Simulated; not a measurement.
# CuB$_{15}$N$_{16}$: reading a single point

```xyz
32
Lattice="10.0155 0.0000 0.0000 -5.0078 8.6737 0.0000 0.0000 0.0000 12.0000" Properties=species:S:1:pos:R:3 pbc="T T T"
Cu    0.0000    0.0000    6.0000
B    -1.2519    2.1684    6.0000
B    -2.5039    4.3369    6.0000
B    -3.7558    6.5053    6.0000
B     2.5039    0.0000    6.0000
B     1.2519    2.1684    6.0000
B     0.0000    4.3369    6.0000
B    -1.2519    6.5053    6.0000
B     5.0078    0.0000    6.0000
B     3.7558    2.1684    6.0000
B     2.5039    4.3369    6.0000
B     1.2519    6.5053    6.0000
B     7.5117    0.0000    6.0000
B     6.2597    2.1684    6.0000
B     5.0078    4.3369    6.0000
B     3.7558    6.5053    6.0000
N     0.0000    1.5546    6.0000
N    -1.2519    3.6140    6.0000
N    -2.5039    5.7825    6.0000
N    -3.6615    7.8964    6.0000
N     2.5039    1.4456    6.0000
N     1.2519    3.6140    6.0000
N     0.0000    5.7825    6.0000
N    -1.2519    7.9509    6.0000
N     5.0078    1.4456    6.0000
N     3.7558    3.6140    6.0000
N     2.5039    5.7825    6.0000
N     1.2519    7.9509    6.0000
N     7.5117    1.4456    6.0000
N     6.2597    3.6140    6.0000
N     5.0078    5.7825    6.0000
N     3.6615    7.8964    6.0000
```

Single point with r2SCAN, collinear spin. Cutoff 500 eV, PAW datasets, 2×2×1 Γ-centred k mesh, fermi-dirac filling (width 0.1 eV).

Magnetic state (reached from a saved solution, and it need not be the lowest): Cu1 up.

Q: Which orbitals make up the band edges?

A: Within 0.7 eV of the edges, the states project mainly on N p (72 %) and Cu d (18 %) below the gap and on N p (52 %) and Cu d (33 %) above it.

Q: What is the band gap?

A: The gap is 1.05 eV, indirect or between spins (the least direct gap found is 1.15 eV).

Q: How large are the moments?

A: Cu1 +0.83 μB of spin moment in Bader basins; net size 1.99 μB a cell.

Q: What is the formation energy?

A: -1.01 eV an atom against the elements' usual phases (free molecules for gases, crystals otherwise, with no correction for O₂ or N₂), so it is bound against them; other compounds may still compete. Relaxing would lower it.

Origin: a slab in vacuum, so it need not be a known compound. Caveats: the exchange-correlation potential is rough where the density is thin; atoms or cell far from equilibrium; stress is the mean over slab and vacuum.

Timing: the run behind this (32 atoms in its input) took 4.2 min of wall time on 4 threads (processor not recorded). The program was a development build.
